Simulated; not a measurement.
SiSnFF as a chair-type functionalised monolayer was relaxed with 5 functionals in a plane-wave code, cell and atoms free, the symmetry of the start kept (meshes: PBE 6×6×1, r2SCAN 6×6×1, PBEsol 6×6×1, LDA 6×6×1, HSE06 6×6×1). The cell comes from a prototype generator: it can be a known phase or a hypothetical one. Spin polarisation is off.

The r2SCAN result:
```yaml
crystal:
  lattice:
    - [4.41596, 0.00000, 0.00000]
    - [-2.20798, 3.82433, 0.00000]
    - [0.00000, 0.00000, 32.00507]
  atoms:
    - { symbol: Si, position: [0.33333, 0.66667, 0.32299] }
    - { symbol: Sn, position: [0.66667, 0.33333, 0.30219] }
    - { symbol: F, position: [0.33333, 0.66667, 0.37358] }
    - { symbol: F, position: [0.66667, 0.33333, 0.24213] }
```
Periodic in the plane only; c spans the vacuum.

The sheet's in-plane cell has a = 4.416 Å, b = 4.416 Å (γ = 120.0°), and its outermost atoms lie 4.21 Å apart along the normal. Around Si lie 1 F at 1.62 Å and 3 Sn at 2.63 Å; around Sn lie 1 F at 1.92 Å and 3 Si at 2.63 Å; around F lie 1 Si at 1.62 Å; around F lie 1 Sn at 1.92 Å.

(1) What lattice does HSE06 give?

(2) How does the cell change with PBE?

(3) Held at the r2SCAN cell, what mean stress do LDA and PBE find, and does its sign point to their own minimum?

## Answers

(1) a = 4.410 Å; the area differs by -0.3 % from r2SCAN's. Si is surrounded by 1 F at 1.62 Å and 3 Sn at 2.63 Å; Sn is surrounded by 1 F at 1.92 Å and 3 Si at 2.63 Å; F is surrounded by 1 Si at 1.62 Å (further sites aren't listed).

(2) a = 4.468 Å; the area differs by +2.4 % from r2SCAN's. Si is surrounded by 1 F at 1.64 Å and 3 Sn at 2.66 Å; Sn is surrounded by 1 F at 1.95 Å and 3 Si at 2.66 Å; F is surrounded by 1 Si at 1.64 Å (further sites aren't listed).

(3) Yes. LDA -0.56 N/m, and its relaxed area is -1.8 % from r2SCAN's; PBE +0.66 N/m, and its relaxed area is +2.4 % from r2SCAN's. Compression counts positive, so a positive stress asks for a larger cell.

Wall times with 4 atoms in the input: LDA single point, 1.5 s; PBE band structure, 2.6 s; LDA relaxation, 8.5 s; PBEsol relaxation, 9 s; PBE relaxation, 11 s; r2SCAN relaxation, 21 s; HSE06 relaxation, 5.5 min. They ran on 4 threads of AMD EPYC 9R45 (Zen 5). Launch command: `dft run input.yaml --threads 4 --pin off --max-ram 5529MiB --backend cpu --events-out ev --progress --plain --runs-dir out`. The times give a sense of scale, and aren't a controlled comparison. The hosts were shared with other jobs. The program was a development build.
